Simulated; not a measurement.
Method: DFT PBE, scalar-relativistic, plane waves, PAW. All cells share a 420 eV cutoff and Γ-centred k meshes spaced at most about 0.3 Å⁻¹ (about 0.25 or finer for metals, 2π included). No spin polarisation in the final relaxations.

These are static total energies at zero pressure. All come from trial cells, and lower structures may exist.

Problem. These unrelaxed guesses for ZnCd₅O₆ are each relaxed within their symmetry. Order them by the energy at which they end, lowest first.
A.

```
CELL_PARAMETERS angstrom
3.54513 0.00000 0.00000
0.00000 3.54513 0.00000
0.00000 0.00000 15.04070
ATOMIC_POSITIONS crystal
Zn 0.50000 0.50000 0.00000
Cd 0.00000 0.00000 0.83333
Cd 0.00000 0.00000 0.16667
Cd 0.50000 0.50000 0.33333
Cd 0.00000 0.00000 0.50000
Cd 0.50000 0.50000 0.66667
O 0.50000 0.00000 0.08333
O 0.00000 0.50000 0.25000
O 0.50000 0.00000 0.41667
O 0.00000 0.50000 0.58333
O 0.50000 0.00000 0.75000
O 0.00000 0.50000 0.91667
```

B.

```
CELL_PARAMETERS angstrom
3.54513 0.00000 0.00000
0.00000 5.01357 0.00000
0.00000 0.00000 10.63538
ATOMIC_POSITIONS crystal
Zn 0.00000 0.00000 0.50000
Cd 0.00000 0.00000 0.83333
Cd 0.50000 0.50000 0.00000
Cd 0.00000 0.00000 0.16667
Cd 0.50000 0.50000 0.33333
Cd 0.50000 0.50000 0.66667
O 0.00000 0.50000 0.83333
O 0.50000 0.00000 0.00000
O 0.00000 0.50000 0.16667
O 0.50000 0.00000 0.33333
O 0.00000 0.50000 0.50000
O 0.50000 0.00000 0.66667
```

Solution. A (ends in P-4m2, 0 meV/atom), B (ends in Pmmm, 28 meV/atom).

Cells relaxed within their symmetry can be saddle points. Some types were kept out of the candidates beforehand, so the set may lack a known form.

Cost: of two of the runs behind this (PBE cell relaxation; inputs of 12 atoms), the shorter took 7.9 min of wall time and the longer 8.8 min, on one thread of AMD EPYC (Zen 3). Launch command: `dft run input.yaml --threads 1 --pin off --max-ram 2560MiB --backend cpu --events-out ev --progress --plain --runs-dir out`. The hosts were shared, so the times are rough. The program was a development build.
